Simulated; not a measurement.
Is this Ti5WC6 stable against decomposition?

Level of theory: DFT PBE, scalar-relativistic, plane waves, PAW. Settings: cutoff 420 eV, Γ-centred meshes spaced at most about 0.3 Å⁻¹, and about 0.25 Å⁻¹ or finer for metals (2π included), Gaussian smearing. No spin polarisation.

Energies over the elements count from the elements' standard structures at the same level, with no fitted energy shifts.

Temperature and zero-point effects are left out. For metals, differences of a few meV/atom aren't resolved. Spin–orbit coupling, which can matter for W, is left out. The reference form of C is held partly by dispersion forces, which this level lacks.

The competitors are the elements and 8 reference phases of this chemical system (from databases or known types: Ti2C, Ti3C2, Ti8C5, TiC, TiW, TiWC2, W2C, WC), relaxed at the same level; other known phases may be missing.

The candidate was reached from: Ti and W ordered on rock salt sites.

```cif
data_structure
_symmetry_space_group_name_H-M 'P4/mmm'
_symmetry_Int_Tables_number 123
_cell_length_a 3.0691
_cell_length_b 3.0691
_cell_length_c 12.9884
_cell_angle_alpha 90.000
_cell_angle_beta 90.000
_cell_angle_gamma 90.000
_cell_volume 122.34
loop_
_atom_site_label
_atom_site_type_symbol
_atom_site_symmetry_multiplicity
_atom_site_Wyckoff_symbol
_atom_site_fract_x
_atom_site_fract_y
_atom_site_fract_z
_atom_site_occupancy
Ti1 Ti 2 g 0.00000 0.00000 0.83040 1
Ti2 Ti 2 h 0.50000 0.50000 0.66563 1
Ti3 Ti 1 b 0.00000 0.00000 0.50000 1
W1 W 1 c 0.50000 0.50000 0.00000 1
C1 C 2 g 0.00000 0.00000 0.66680 1
C2 C 1 d 0.50000 0.50000 0.50000 1
C3 C 2 h 0.50000 0.50000 0.16591 1
C4 C 1 a 0.00000 0.00000 0.00000 1
```

Q: Where does it stand against these competitors?

A: Not stable. Its formation energy is -0.700 eV/atom. The lowest competing mixture at this composition is this:

```
phase      space group             source  share of atoms  ΔE_f (eV/atom)
  TiC  Fm-3m (No. 225)      textbook type          0.8333          -0.831
   WC  P-6m2 (No. 187)  Materials Project          0.1667          -0.145
```

The mixture lies at -0.717 eV/atom, and the candidate lies 17 meV/atom above it. The candidate matches no cell in the subsets of the Crystallography Open Database and the Materials Project at hand. Checks: imaginary modes on a 2×2×1 q mesh (to 42i cm⁻¹). So it is a saddle point, neither stable nor metastable.
